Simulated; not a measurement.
# HfNbSe₄: competing structures

Computed with DFT PBE, scalar-relativistic, plane waves, PAW. Settings: cutoff 420 eV, Γ-centred meshes spaced at most about 0.3 Å⁻¹, and about 0.25 Å⁻¹ or finer for metals (2π included), Gaussian smearing. Spin is collinear in cells that carry moments; the others ran without spin or lost their moments.

The zero of energy is the elements' standard structures at the same level; no fitted shifts are applied.

These are static total energies at zero pressure. Larger cells and other orderings weren't all tried, so the list isn't exhaustive. For metals, differences of a few meV/atom aren't resolved. No dispersion correction is applied, so the spacing and binding between layers, chains or molecules are poorly described (P6mm), and this can change margins and order among such cells. These runs have no spin–orbit coupling, which can matter for Hf. In P6mm, P-6m2, F-43m an odd number of electrons in the primitive cell allows no gap without spin; a larger cell or a magnetic state could open one. A magnetic state wasn't ruled out in cells without spin, among them P6mm, P-6m2, F-43m. The reference form of Se is held partly by dispersion forces, which this level lacks. The magnetic state reached may not be the lowest.

Invented guesses were relaxed alike, and ends that match in structure, energy and magnetic state were merged. ΔE counts from the first row. Coordination counts Se atoms around Hf and Nb (those within 1.25 times the shortest such distance or 1.15 times the sum of covalent radii; a plus sign parts nearer from farther groups). The ends were matched against large subsets of the Crystallography Open Database and the Materials Project, so a missing match doesn't prove that a structure is unreported.

| # | reached from | type and space group | atoms | Å³/atom | coordination | ΔE (meV/atom) | gap on mesh (eV) | moments | in databases |
| --- | --- | --- | --- | --- | --- | --- | --- | --- | --- |
| 1 | CaSnF4 type (P4/mmm) | P4/mmm (No. 123) | 6 | 22.7 | Hf 8, Nb 8 | 0 | 0.00 | parallel, 1.1 μB | no match |
| 2 | random cell | P6mm (No. 183) | 6 | 26.2 | Hf 6, Nb 6 | 548 | 0.00 | none | no match |
| 3 | SrCu4Ag type (Cmmm) | Cmmm (No. 65) | 6 | 22.6 | Hf 4+4, Nb 6 | 732 | 0.00 | parallel, 1.5 μB | no match |
| 4 | HoCo4Cu type (P-6m2) | P-6m2 (No. 187) | 6 | 21.1 | Hf 3+12, Nb 6+3 | 1116 | 0.00 | none | no match |
| 5 | CeLuAl4 type (F-43m) | F-43m (No. 216) | 6 | 20.1 | Hf 12, Nb 12 | 1388 | 0.00 | none | no match |
| 6 | random cell | I4/mmm (No. 139) | 6 | 25.3 | Hf 2, Nb 2 | 1390 | 0.00 | parallel, 0.7 μB, with smaller opposite ones on Hf | no match |

The lowest: Space group P4/mmm (No. 123), tetragonal, a = 4.585 Å, c = 6.491 Å. Around Hf lie 8 Se at 2.83 Å; Nb has 8 Se at 2.79 Å; Se has 2 Nb at 2.79 Å, 2 Hf at 2.83 Å and 6 Se at 3.19–3.31 Å. Its energy over the elements is −0.66 eV/atom. It lies below the elements, which doesn't yet make it stable against other compounds or structures. An observed structure of this formula, if there is one, may be missing.

```yaml
crystal:
  lattice:
    - [4.58462, 0.00000, 0.00000]
    - [0.00000, 4.58462, 0.00000]
    - [0.00000, 0.00000, 6.49095]
  atoms:
    - { symbol: Hf, position: [0.00000, 0.00000, 0.50000] }
    - { symbol: Nb, position: [0.50000, 0.50000, 0.00000] }
    - { symbol: Se, position: [0.50000, 0.00000, 0.24541] }
    - { symbol: Se, position: [0.50000, 0.00000, 0.75459] }
    - { symbol: Se, position: [0.00000, 0.50000, 0.75459] }
    - { symbol: Se, position: [0.00000, 0.50000, 0.24541] }
```

The second: Space group P6mm (No. 183), hexagonal, a = 4.753 Å, c = 8.022 Å. Hf is surrounded by 6 Se at 2.83 Å and 1 Nb at 2.96 Å; Nb is surrounded by 6 Se at 2.74 Å and 1 Hf at 2.96 Å; Se on its first site has 3 Se at 2.74 Å and 3 Nb at 2.74 Å; around Se on its second site lie 3 Se at 2.74 Å and 3 Hf at 2.83 Å. Counting Se atoms around Hf and Nb, the first has Hf 8, Nb 8 and the second has Hf 6, Nb 6. Cells relaxed within their symmetry can be saddle points. Some structure types and database cells were kept out of the candidates from the start, so a known form may be missing.
